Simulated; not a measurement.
# Na started on a Hf site next to Hf started in the widest void in cubic perovskite SrHfO3, 41 atoms, charge +1

All numbers come from an electronic-structure code (PAW, plane waves, no spin–orbit coupling) at the single k point (¼, ¼, ¼) without its symmetry partners. The atoms were relaxed with PBEsol in a fixed cell; other functionals are single points on those atoms unless said otherwise. The valence top and gap of the host come from its small cell on a dense mesh, with the band extrema sought between the mesh points, lined up by the mean potential, PBEsol gap 3.72 eV, HSE06 gap 5.38 eV. The charge correction uses an assumed dielectric constant of 26.

Cell: a = 8.211 Å, b = 8.211 Å, c = 8.211 Å, α = 90.00°, β = 90.00°, γ = 90.00°.

Nearest atoms after relaxation, from the placed atom (for vacancies from the middle of the vacant sites): O at 2.09 Å, O at 2.09 Å, O at 2.18 Å, O at 2.34 Å, O at 2.36 Å, O at 2.51 Å, Hf at 2.63 Å, Sr at 3.01 Å.

Chemical potentials μ are those of reference phases of the elements at zero temperature by the same functional (the usual solids, diamond for C, grey Sn, and the molecules H2, N2, O2, F2, Cl2, Br2 and S8).

| functional | E(defect) − E(host) − Σ nμ + q·E_VBM (eV) | monopole (eV) | alignment (eV) | formation energy at E_F = VBM (eV) | moment (μB) | wall time, shared host |
| --- | --- | --- | --- | --- | --- | --- |
| PBEsol | 1.68 | 0.10 | -0.02 | 1.76 | 0 (no spin) | 14 s on NVIDIA GB300 (relaxation) |
| HSE06 | 1.51 | 0.10 | -0.02 | 1.59 | 0 (no spin) | 13 s on NVIDIA GB300 |

Task: How does the monopole term follow by hand for this cubic cell?

Result: q²·α·e²/(4πε₀)/(2εL) with the Madelung constant α = 2.837 and e²/4πε₀ = 14.40 eV·Å: 1 × 2.837 × 14.40 / (2 × 26 × 8.211) = 0.10 eV.

HSE06 one-electron levels near the gap (the ten most localised at most), from the host's valence top, not corrected for the charge's images:

```tsv
level (eV)	spin	filling	atoms sharing it	element of the atom with most weight
-0.19	both	2.00	9.8	O
-0.07	both	2.00	5.9	O
5.57	both	0.00	6.9	Hf
```

All elements are taken at their own reference at once; growth conditions shift these energies, within the limits that competing phases set.

The ideal cubic host may itself distort, and that gain is in these energies.

One k point and a cell of this size can leave errors of several tenths of an eV in such numbers.
